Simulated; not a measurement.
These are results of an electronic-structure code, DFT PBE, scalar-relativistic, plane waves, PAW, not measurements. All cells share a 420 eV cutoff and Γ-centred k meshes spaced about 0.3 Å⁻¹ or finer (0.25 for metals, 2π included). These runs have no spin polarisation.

A search over trial structures of CaTi2N2 gave this relaxed cell.

```yaml
crystal:
  lattice:
    - [-1.51175, 1.51175, 7.21041]
    - [1.51175, -1.51175, 7.21041]
    - [1.51175, 1.51175, -7.21041]
  atoms:
    - { symbol: Ca, position: [0.00000, 0.00000, 0.00000] }
    - { symbol: Ti, position: [0.31792, 0.31792, 0.00000] }
    - { symbol: Ti, position: [0.68208, 0.68208, 0.00000] }
    - { symbol: N, position: [0.82501, 0.82501, 0.00000] }
    - { symbol: N, position: [0.17499, 0.17499, 0.00000] }
```

Question: Is it a true minimum?

Answer: As far as tested, yes. The phonons at Γ show no imaginary mode. (Phonon run: 14×14×14 k mesh, Gaussian smearing of 0.10 eV.) After random moves of the atoms it relaxes back. Other q points weren't tested. The optical modes at Γ run from 146 to 486 cm⁻¹. Ca is surrounded by 2 N at 2.52 Å, 4 Ca at 3.02 Å and 8 Ti at 3.39 Å; around Ti lie 5 N at 2.06–2.14 Å, 8 Ti at 2.90–3.02 Å and 4 Ca at 3.39 Å; N is surrounded by 5 Ti at 2.06–2.14 Å and 1 Ca at 2.52 Å.

Phonons of metals hang on the k mesh and the smearing.

Wall time of the runs, where recorded: PBE cell relaxation (5 atoms), 41 s on one thread; PBE phonon run, 3.1 min on 3 threads. They ran on AMD EPYC 9R45 (Zen 5). Launch command of the longer: `dft run input.yaml --threads 3 --pin off --max-ram 7680MiB --backend cpu --events-out ev --progress --plain --runs-dir out`. Each time covers all that its run computed. The hosts were shared, and the program was a development build.
